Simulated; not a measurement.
All numbers below come from DFT PBE, scalar-relativistic, plane waves, PAW. All cells share a 420 eV cutoff and Γ-centred k meshes spaced at most about 0.3 Å⁻¹ (about 0.25 or finer for metals, 2π included). No spin polarisation.

Each guess is relaxed in cell and atoms at zero pressure, on a coarse mesh first where it starts far from rest and then on a converged one. The steps can't lower the symmetry of the start, but it can rise. Energies are static (0 K, no zero-point motion).

Two unrelaxed guesses for In₃GeO₂:

A.

```cif
data_structure
_symmetry_space_group_name_H-M 'P4mm'
_symmetry_Int_Tables_number 99
_cell_length_a 4.2531
_cell_length_b 4.2531
_cell_length_c 7.1944
_cell_angle_alpha 90.000
_cell_angle_beta 90.000
_cell_angle_gamma 90.000
_cell_volume 130.14
loop_
_atom_site_label
_atom_site_type_symbol
_atom_site_symmetry_multiplicity
_atom_site_Wyckoff_symbol
_atom_site_fract_x
_atom_site_fract_y
_atom_site_fract_z
_atom_site_occupancy
In1 In 2 c 0.50000 0.00000 0.84851 1
In2 In 1 a 0.00000 0.00000 0.18283 1
Ge1 Ge 1 a 0.00000 0.00000 0.74052 1
O1 O 1 a 0.00000 0.00000 0.46863 1
O2 O 1 a 0.00000 0.00000 0.95771 1
```

B.

```cif
data_structure
_symmetry_space_group_name_H-M 'Cmmm'
_symmetry_Int_Tables_number 65
_cell_length_a 5.5947
_cell_length_b 9.3957
_cell_length_c 4.3405
_cell_angle_alpha 90.000
_cell_angle_beta 90.000
_cell_angle_gamma 90.000
_cell_volume 228.16
loop_
_atom_site_label
_atom_site_type_symbol
_atom_site_symmetry_multiplicity
_atom_site_Wyckoff_symbol
_atom_site_fract_x
_atom_site_fract_y
_atom_site_fract_z
_atom_site_occupancy
In1 In 4 i 0.50000 0.83891 0.00000 1
In2 In 2 c 0.50000 0.00000 0.50000 1
Ge1 Ge 2 a 0.00000 0.00000 0.00000 1
O1 O 4 f 0.25000 0.75000 0.50000 1
```

Problem. Do they relax into the same structure? If not, which is lower?

Solution. No. B ends lower, by 249 meV/atom. A: P4mm at 21.7 Å³/atom → P4mm at 30.9 Å³/atom; B: Cmmm at 19.0 Å³/atom → Cmmm at 20.8 Å³/atom. The shortest distance is 1.72 Å (Ge–O) in the end of A and 2.25 Å (In–O) in the end of B. End of A. Conventional cell: a = 4.326 Å, c = 9.908 Å. In on a site of symmetry 2mm has 2 O at 2.41 Å, 4 In at 3.06 Å and 2 Ge at 3.10 Å; Ge has 1 O at 1.72 Å and 4 In at 3.10 Å; around O on its first site lie 1 Ge at 1.72 Å and 1 In at 2.24 Å; 2 more sites not described. End of B. Conventional cell: a = 5.693 Å, b = 14.132 Å, c = 3.097 Å. Around In on a site of symmetry m2m lie 4 O at 2.25 Å and 1 Ge at 2.73 Å; Ge has 2 In at 2.73 Å, 2 Ge at 3.10 Å and 4 In at 3.24 Å; O has 4 In at 2.25 Å; 1 more site not described.

Ends held by symmetry can be saddle points. In Cmmm, P4mm an odd number of electrons in the primitive cell allows no gap without spin; a larger cell or a magnetic state could open one.
